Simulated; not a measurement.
CsAgCl2: reading a single point

```
CELL_PARAMETERS angstrom
0.00000 4.43040 0.00000
9.63195 -2.21520 0.00000
0.00000 0.00000 -5.75855
ATOMIC_POSITIONS crystal
Cs 0.58300 0.16600 0.75000
Cs 0.41700 0.83400 0.25000
Ag 0.20000 0.40000 0.25000
Ag 0.80000 0.60000 0.75000
Cl 0.92900 0.85800 0.75000
Cl 0.07100 0.14200 0.25000
Cl 0.22000 0.44000 0.75000
Cl 0.78000 0.56000 0.25000
```

The numbers come from plane-wave PAW DFT: r2SCAN, no spin polarisation, 500 eV, 6×6×5 Γ-centred k points, fermi-dirac occupations (width 0.1 eV). Nothing was relaxed.

Metal or insulator? Give the gap.

The gap is 2.85 eV, indirect (the least direct gap found is 3.27 eV).

What is the formation energy?

-1.46 eV an atom against the elements' usual phases (free molecules for gases, crystals otherwise, with no correction for O₂ or N₂), so it is bound against them; other compounds may still compete. Relaxing would lower it.

What do density and ELF say about some of the short contacts?

Ag–Cl at 2.48 Å: least valence density 0.41 e/Å³ and ELF 0.19 there. Cs–Cl at 3.45 Å: least valence density 0.08 e/Å³ and ELF 0.04 there, a closed-shell (ionic or weak) contact. These are pseudo-fields; inside the PAW spheres they differ from the all-electron ones.

What does the stress say?

The pressure is -0.4 GPa (compression positive), so with the atoms held at these fractions the cell is close to zero pressure. The principal stresses -0.9, -0.7, 0.3 GPa differ, so its shape would change too.

Origin: a known structure type with other elements, at an estimated volume, so it need not be a known compound.

The run behind this (8 atoms in its input) needed 93 s of wall time on one thread (processor not recorded). The program was a development build.
